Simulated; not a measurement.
**CdSe, single run**

The input file (plane waves):

```yaml
crystal:
  lattice:
    - [2.362526, 4.092013, 0.0]
    - [-2.362526, 4.092013, 0.0]
    - [0.0, 0.0, 7.617289]
  atoms:
    - { symbol: Se, position: [0.3333, 0.3334, 0.382] }
    - { symbol: Se, position: [0.6666, 0.6667, 0.882] }
    - { symbol: Cd, position: [0.3333, 0.3334, 0.0] }
    - { symbol: Cd, position: [0.6666, 0.6667, 0.5] }
  symmetry: { tolerance: 0.0003 }
kpoints:
  mp_grid: { grid: [5, 5, 3], shift: [0, 0, 0] }
magnetization:
  spin_polarized: false
scf:
  occupations: { method: fermi_dirac, width: 0.3 }
  n_extra_bands: 0
  max_iter: 100
hamiltonian:
  pseudopotentials: { kind: paw }
  xc: pbe
basis:
  ecutwfc: 420
output:
  forces: true
  stress: true
  eigenvalues: true
```

The command:

```bash
dft run input.yaml --threads 1 --pin off --max-ram 2560MiB --backend cpu --events-out ev --progress --plain --runs-dir out
```

Origin of the cell: a known structure type with other elements, at an estimated volume, so it need not be a known compound.

Output:

```
Error: inconsistent input (scf.n_extra_bands, scf.occupations.method): n_bands = 36 leaves no empty band above the 36 bands per channel that the deck's 72 electrons occupy, and the occupations search for the Fermi level (a smearing at a finite width, or tetrahedra): a level found among occupied bands alone can fill a metal as an insulator; raise scf.n_extra_bands until at least […]
```

What went wrong?

It holds too few bands: `scf.n_extra_bands` typed as 0; `scf.occupations` typed as { method: fermi_dirac, width: 0.3 }. The program refused the input.

Cost: the run behind this (4 atoms in its input) lasted 0.08 s of wall time on one thread of Intel Xeon 6975P-C (Granite Rapids), with a peak memory of 0.09 GiB. The host was shared, and the program was a development build.
